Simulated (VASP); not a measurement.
A run of VASP 6.6.1 is set up as follows.

The input INCAR:

```
SYSTEM = MoSe2
ALGO = Normal
EDIFF = 1E-6
ENCUT = 520
GGA = PE
ISIF = 2
ISMEAR = 0
ISPIN = 2
LASPH = .True.
LCHARG = .True.
LDAU = .True.
LDAUJ = 0 0
LDAUL = 2 -1
LDAUPRINT = 1
LDAUTYPE = 2
LDAUU = 5 0
LELF = .True.
LMAXMIX = 4
LORBIT = 11
LREAL = .False.
LVHAR = .True.
LWAVE = .False.
MAGMOM = 1 -1 0 0 0 0
NELM = 60
PREC = Accurate
SIGMA = 0.05
```

File KPOINTS:

```
k-points
0
Gamma
  5 3 3
  0 0 0
```

Contents of POSCAR:

```
MoSe2
1.0
    1.8746359900      3.2469647900      0.0000000000
   -5.6239079900      3.2469647900      0.0000000000
    0.0000000000      0.0000000000      6.0483538800
Mo Se
2 4
Direct
    0.0000000000      0.0000000000      0.0000000000
    0.5000000000      0.5000000000      0.0000000000
    0.5000000000      0.1666666667      0.2520000000
    0.0000000000      0.6666666667      0.2520000000
    0.5000000000      0.8333333333      0.7480000000
    0.0000000000      0.3333333333      0.7480000000
```

Potentials or basis: VASP PAW PBE potentials, release 64 (Mo_sv, Se).

Launch:

```console
$ cat potpaw_PBE.64/Mo_sv/POTCAR potpaw_PBE.64/Se/POTCAR > POTCAR
$ mpirun -np 1 vasp_std > vasp.out
```

Question: Estimate the largest force.

Answer: 0.294 eV/Å.

Question: Estimate the band gap on the k mesh.

Answer: None (metal or under the smearing width).

Question: What does it give for the net moment?

Answer: 0.00 μB per cell.

Question: Predict the pressure.

Answer: 0.2 GPa.

Stress tensor (GPa, compression positive):
```
-1.12  1.06  0.21
 1.06  0.11 -0.12
 0.21 -0.12  1.75
```

Caveat: this functional lacks dispersion, which binds the layers, so the pressure and a relaxed spacing across them are unreliable. The state reached can hang on the start; a lower one may exist.

Timing: the PBE+U single point behind this (6 atoms in its input) took 1.7 min of wall time on one MPI rank of Intel Xeon 6975P-C (Granite Rapids). The host was shared with other jobs, which can slow a run.
